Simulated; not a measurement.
All numbers below come from DFT PBE, scalar-relativistic, plane waves, PAW. Settings: cutoff 420 eV, Γ-centred meshes spaced at most about 0.3 Å⁻¹, and about 0.25 Å⁻¹ or finer for metals (2π included), Gaussian smearing. No spin polarisation.

Each guess is relaxed in cell and atoms at zero pressure, on a coarse mesh first where it starts far from rest and then on a converged one. The steps can't lower the symmetry of the start, but it can rise. Energies are static (0 K, no zero-point motion).

Two unrelaxed guesses for Si5C:

Guess 1.

Space group F-43m (No. 216). a = 7.356 Å, b = 7.356 Å, c = 7.356 Å, α = 90.00°, β = 90.00°, γ = 90.00°
| atom | site | symmetry | x | y | z |
| --- | --- | --- | --- | --- | --- |
| Si | 4c | -43m | 0.2500 | 0.2500 | 0.2500 |
| Si | 16e | .3m | 0.6250 | 0.1250 | 0.1250 |
| C | 4a | -43m | 0.0000 | 0.0000 | 0.0000 |

Guess 2.

Space group P2/m (No. 10). a = 3.952 Å, b = 3.793 Å, c = 6.662 Å, α = 90.00°, β = 101.50°, γ = 90.00°
```json
{"atom": "Si", "site": "2n", "symmetry": "m", "x": "0.0378", "y": "0.5000", "z": "0.3269"}
{"atom": "Si", "site": "2m", "symmetry": "m", "x": "0.6026", "y": "0.0000", "z": "0.3216"}
{"atom": "Si", "site": "1e", "symmetry": "2/m", "x": "0.5000", "y": "0.5000", "z": "0.0000"}
{"atom": "C", "site": "1a", "symmetry": "2/m", "x": "0.0000", "y": "0.0000", "z": "0.0000"}
```

**Question.** Where do they end, and which end is lower?

**Answer.** Guess 2 ends lower, by 0.85 eV/atom. Guess 1: F-43m at 16.6 Å³/atom → F-43m at 14.4 Å³/atom; Guess 2: P2/m at 16.3 Å³/atom → Pmmm at 14.4 Å³/atom. Counting Si atoms around C (those within 1.25 times the shortest such distance or 1.15 times the sum of covalent radii; the shortest distance is added where it is long for a bond), the end of guess 1 has C 16 from 2.9 Å and the end of guess 2 has C 2. The end of guess 1 and the end of guess 2 both hold Si–Si bonds in all directions. End of guess 1. Conventional cell: a = 7.011 Å. Si on a site of symmetry 3m has 6 Si at 2.47–2.49 Å, 3 C at 2.91 Å and 3 Si at 2.91 Å; Si on a site of symmetry -43m is surrounded by 12 Si at 2.91 Å and 4 C at 3.04 Å; C is surrounded by 16 Si at 2.91–3.04 Å (long contacts). End of guess 2. Conventional cell: a = 3.360 Å, b = 3.499 Å, c = 7.369 Å. Si on a site of symmetry mm2 is surrounded by 6 Si at 2.40–2.51 Å; Si on a second site of symmetry mm2 is surrounded by 1 C at 1.86 Å and 4 Si at 2.51 Å; C is surrounded by 2 Si at 1.86 Å and 4 Si at 2.43 Å; 1 more site not described.

Ends held by symmetry can be saddle points. Neither end is the lowest form computed: that has space group P2_1 (No. 4) and lies 138 meV/atom below the better end. Even the lowest of the cells shown lies +0.55 eV/atom against the elements. Some structure types and database cells were kept out of the candidates from the start, so a known form may be missing.
